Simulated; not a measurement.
**LaBi: a single-point run**

The task is a single-point run on LaBi. The structure is shown as the input types it. The cell is built on a prototype (NiAs type) and needn't be the phase found in nature.

Method: density functional or hybrid calculation with the settings of its input, plane waves (as first typed).

3 further runs of the same task are left out: 2 for a known fault of the program, 1 that didn't finish.

## Step 1: The system as given

The structure is hexagonal, space group P6_3/mmc (No. 194). The conventional cell has a = 4.655 Å, b = 4.655 Å, c = 8.140 Å, α = 90.00°, β = 90.00°, γ = 120.00°. La (site symmetry -3m) is surrounded by 6 Bi at 3.37 Å. Bi (site symmetry -6m2) is surrounded by 6 La at 3.37 Å.

Coordinates:

```cif
data_structure
_symmetry_space_group_name_H-M 'P6_3/mmc'
_symmetry_Int_Tables_number 194
_cell_length_a 4.6545
_cell_length_b 4.6545
_cell_length_c 8.1405
_cell_angle_alpha 90.000
_cell_angle_beta 90.000
_cell_angle_gamma 120.000
_cell_volume 152.73
loop_
_atom_site_label
_atom_site_type_symbol
_atom_site_symmetry_multiplicity
_atom_site_Wyckoff_symbol
_atom_site_fract_x
_atom_site_fract_y
_atom_site_fract_z
_atom_site_occupancy
La1 La 2 a 0.00000 0.00000 0.00000 1
Bi1 Bi 2 c 0.33333 0.66667 0.25000 1
```

## Step 2: The run

File input.yaml:

```yaml
crystal:
  lattice:
    - [4.6545493818, 0.0, 0.0]
    - [-2.3272746909, 4.0309580078, 0.0]
    - [0.0, 0.0, 8.1404882729]
  atoms:
    - { symbol: La, position: [0.0, 0.0, 0.0] }
    - { symbol: La, position: [0.0, 0.0, 0.5] }
    - { symbol: Bi, position: [0.3333333333, 0.6666666667, 0.25] }
    - { symbol: Bi, position: [0.6666666667, 0.3333333333, 0.75] }
kpoints:
  mp_grid: { grid: [6, 6, 2] }
hamiltonian:
  xc: pbesol
scf:
  occupations: { method: fermi_dirac, width: 0.02 }
  n_extra_bands: 5
  max_iter: 80
output:
  forces: true
  stress: true
  eigenvalues: true
basis:
  ecutwfc: 120
```

Started as:

```sh
$ dft run input.yaml --threads 4 --pin off --max-ram 3686MiB --backend cpu --events-out ev --progress --plain --runs-dir out
```

What happens when this is run?

This run ends as converged, with warnings (cutoff below recommended). Its log warns: «basis.ecutwfc = 120 eV is below the records' recommended 420 eV ...»

In the input, basis.ecutwfc is 120. The basis cutoff is far too low: the plane waves can't represent the orbitals near the cores. The potentials' recommended cutoff is 420 eV.

Run again and compare: delete basis.ecutwfc (the default then holds).

Time and hardware: of two timed runs behind this (inputs of 4 atoms), the shorter took 0.6 s of wall time and the longer 2.1 s, on 4 threads of Arm Neoverse V1. Of these: PBEsol single point, 2.1 s. The hosts were shared, and the program was a development build.
